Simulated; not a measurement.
# RbH: from a first guess to the relaxed CsCl type

First guess:

```
CELL_PARAMETERS angstrom
3.83215 0.00000 0.00000
0.00000 3.83215 0.00000
0.00000 0.00000 3.83215
ATOMIC_POSITIONS crystal
Rb 0.00000 0.00000 0.00000
H 0.50000 0.50000 0.50000
```

Method: DFT, PBE, PAW with the program's default frozen-core files, scalar-relativistic.

Cell and atoms relax within the symmetry of the start on a 11×11×11 k mesh with 0.08 eV Fermi–Dirac smearing.

The start is built from a prototype, known or not as a phase of this compound; the cutoff is 420 eV.

(1) What is the pressure of the first guess?

(2) What does it relax to?

(3) How much energy does the relaxation release?

Results:

(1) -1.61 GPa.

(2) a = 3.622 Å, b = 3.622 Å, c = 3.622 Å, α = 90.00°, β = 90.00°, γ = 90.00° (conventional cell), 23.76 Å³ per atom:
```cif
data_structure
_symmetry_space_group_name_H-M 'Pm-3m'
_symmetry_Int_Tables_number 221
_cell_length_a 3.6219
_cell_length_b 3.6219
_cell_length_c 3.6219
_cell_angle_alpha 90.000
_cell_angle_beta 90.000
_cell_angle_gamma 90.000
_cell_volume 47.51
loop_
_atom_site_label
_atom_site_type_symbol
_atom_site_symmetry_multiplicity
_atom_site_Wyckoff_symbol
_atom_site_fract_x
_atom_site_fract_y
_atom_site_fract_z
_atom_site_occupancy
Rb1 Rb 1 a 0.00000 0.00000 0.00000 1
H1 H 1 b 0.50000 0.50000 0.50000 1
```

(3) 26 meV/atom.

The run behind this (2 atoms in its input) needed 6.9 s (wall time) on one thread of Intel Xeon Platinum 8259CL (Skylake/Cascade Lake), with a peak memory of 0.38 GiB. The command was `dft run input.yaml --threads 1 --pin off --max-ram 2048MiB --backend cpu --events-out ev --progress --plain --runs-dir out`. The host was shared, so the time is rough. The program was a development build.
